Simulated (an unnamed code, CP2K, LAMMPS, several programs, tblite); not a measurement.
Energy against volume for ZnCdS2, ordered on the wurtzite lattice (P3m1) with 4 atoms a cell, at fixed shape and fractional coordinates, computed by several methods (PBE and r2SCAN, where shown, with plane waves in the unnamed code); the cell shown is that of r2SCAN. With free coordinates or axes held, a curve is too stiff, and on another method's shape its minimum isn't the method's own volume. Space group P3m1 (No. 156), trigonal; conventional cell a = 3.965 Å, c = 6.575 Å, 22.38 Å³ an atom. Zn has 4 S at 2.33–2.40 Å; Cd has 4 S at 2.50–2.53 Å; S has 1 Zn at 2.33 Å and 3 Cd at 2.50 Å; S has 3 Zn at 2.40 Å and 1 Cd at 2.53 Å. These are computed values for a spin-unpolarised cell that may be hypothetical; none is a measurement. Energies count from each curve's lowest point; fits are third-order Birch-Murnaghan.

```
Zn Cd S
1.0
     3.96530    0.00000    0.00000
    -1.98265    3.43405    0.00000
     0.00000    0.00000    6.57510
Zn Cd S
1 1 2
Direct
  0.33333 0.66667 0.99929
  0.66667 0.33333 0.50613
  0.33333 0.66667 0.35309
  0.66667 0.33333 0.89149
```

Question: CdTeZnSeHgS0.sw (LAMMPS), on the shape of its own relaxed cell, gives

| V (Å³/atom) | E (meV/atom) |
| --- | --- |
| 20.826 | 23.44 |
| 21.491 | 5.41 |
| 22.155 | 0.00 |
| 22.820 | 4.64 |
| 23.485 | 17.38 |

What equilibrium volume and bulk modulus follow?

Answer: V₀ = 22.16 Å³ an atom and B₀ = 81 GPa.

GFN2-xTB (tblite), on the shape of the cell shown, as a cluster of 72 atoms at the zone centre:
```tsv
V (Å³/atom)	E (meV/atom)
19.697	116.62
21.040	46.49
22.383	10.71
23.726	0.00
25.069	4.33
```
This method gives a far smaller gap than DFT, or none.
V₀ = 23.92 Å³ an atom and B₀ = 32 GPa.

PBE/SZV (CP2K), on the shape of the cell shown:
```
V (Å³/atom)  E (meV/atom)
     19.697        107.28
     21.040         23.97
     22.383          0.00
     23.726         18.26
     25.069         68.64
```
V₀ = 22.40 Å³ an atom and B₀ = 84 GPa.

GFN1-xTB (tblite), on the shape of the cell shown, as a cluster of 72 atoms at the zone centre:

| V (Å³/atom) | E (meV/atom) |
| --- | --- |
| 19.697 | 217.38 |
| 21.040 | 104.38 |
| 22.383 | 38.22 |
| 23.726 | 6.33 |
| 25.069 | 0.00 |

This method gives a far smaller gap than DFT, or none.
V₀ = 24.79 Å³ an atom and B₀ = 44 GPa. The lowest point lies at an end of the range, so the fit is barely bracketed.

light PBE (260 eV and a coarse mesh), on the shape of the cell shown:
```
V (Å³/atom)  E (meV/atom)
     20.593         67.19
     21.488         30.82
     22.383          3.11
     23.279          0.00
     24.174          6.53
     25.069         29.45
```
The points scatter about the fit by more than 0.3 meV an atom, since at so low a cutoff the number of plane waves jumps with the volume, so no fit is quoted.

The runs are scalar-relativistic, without spin-orbit coupling.

Wall time of the runs, where recorded: PBE single point in the unnamed code (6 runs, 4 atoms), 1.1 to 1.6 s each on 2 threads. They ran on Arm Neoverse V1. The times give a sense of scale. The hosts were shared, so the times are rough. The unnamed code was a development build.
